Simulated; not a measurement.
KMg₂Se₂: relaxation step by step

A trial structure of KMg₂Se₂ was built thus: 4-connected net, two elements spread over the vertices, guests in its cages (P2, No. 3) (guest K). Its size is a rough estimate.

```
K Mg Se
1.0
     4.36547    0.00000    0.00000
     0.00000    4.97030    0.00000
    -0.21256    0.00000    4.51791
K Mg Se
1 2 2
Direct
  0.50000 0.50000 0.50000
  0.50000 0.15688 0.00000
  0.00000 0.46047 0.00000
  0.86823 0.90007 0.74803
  0.13176 0.90007 0.25198
```

All numbers below come from DFT PBE, scalar-relativistic, plane waves, PAW. Cutoff 420 eV, Gaussian smearing, Γ-centred meshes. Cell and atoms relax first on a coarse mesh and then on a finer one. In between, the cell is made exact in the group found at 0.06 Å. In metals the finer mesh still leaves noise of several meV/atom or more. The steps can't lower the symmetry of their start. No spin polarisation.

Steps on the 4×4×4 mesh (5 atoms, 22 steps). The free energy counts from the last step; some steps are skipped; the plane-wave basis is renewed at times, which shifts energy and pressure.

| step | ΔF (meV/atom) | V (Å³/atom) | P (GPa) | largest force component (eV/Å) |
| --- | --- | --- | --- | --- |
| 1 | 1358.4 | 19.61 | 27.22 | 0.854 |
| 3 | 816.5 | 23.48 | 10.96 | 0.709 |
| 4 | 650.9 | 24.87 | 6.62 | 0.893 |
| 6 | 413.2 | 26.17 | 1.95 | 0.296 |
| 7 | 359.0 | 26.35 | 0.68 | 0.400 |
| 9 | 263.7 | 25.49 | -0.98 | 0.273 |
| 11 | 223.1 | 23.55 | 1.98 | 0.167 |
| 12 | 221.0 | 23.81 | 0.36 | 0.280 |
| 14 | 149.4 | 24.04 | 2.80 | 0.018 |
| 16 | 66.2 | 24.78 | 1.93 | 0.184 |
| 17 | 31.7 | 25.05 | 1.83 | 0.104 |
| 19 | 3.7 | 26.57 | 0.23 | 0.125 |
| 20 | 2.5 | 26.94 | -0.23 | 0.009 |
| 22 | 0.0 | 26.72 | 0.08 | 0.003 |

The relaxed structure, after a last relaxation on the converged mesh:

```xyz
5
Lattice="4.2086 0.0000 0.0000 0.0000 4.2086 0.0000 0.0000 0.0000 7.5932" Properties=species:S:1:pos:R:3 pbc="T T T"
K     2.1043    2.1043    3.7966
Mg    2.1043    0.0000    0.0000
Mg    0.0000    2.1043    0.0000
Se    0.0000    0.0000    5.8287
Se    0.0000    0.0000    1.7646
```

The symmetry goes from P2 (No. 3) to P4/mmm (No. 123). The volume per atom grows by 37.2 %, from 19.6 to 26.9 Å³. The shortest distance goes from 2.38 Å (Mg–Se) to 2.75 Å (Mg–Se). The energy falls by about 1.4 eV/atom (the start's value is from the coarse mesh). The end is written in a standard setting, so origin, axes and order of atoms can differ from the start's. K is surrounded by 8 Se at 3.60 Å; Mg has 4 Se at 2.75 Å and 4 Mg at 2.98 Å; Se has 4 Mg at 2.75 Å, 1 Se at 3.53 Å and 4 K at 3.60 Å.

```
Volume per atom                            : 26.90 Å³
Density                                    : 3.03 g/cm³
Energy over the elements                   : −0.91 eV/atom
Gap on the 10×10×6 mesh of the 5-atom cell : 0 eV (a metal)
```

Formation energies are uncorrected and refer to the elements' standard structures at the same level.

The last run used Gaussian smearing of 0.10 eV. The end has P2/m (No. 10) at a tolerance of 0.01 Å; the cell shown is made exact in the group found at 0.05 Å. An odd number of electrons in the primitive cell allows no gap without spin; a larger cell or a magnetic state could open one. The reference form of Se is held partly by dispersion forces, which this level lacks. Symmetry constrained the relaxation, so the result can be a saddle point. In all, the 3 runs took 17 min on 1 thread of Arm Neoverse N1, on a shared host.
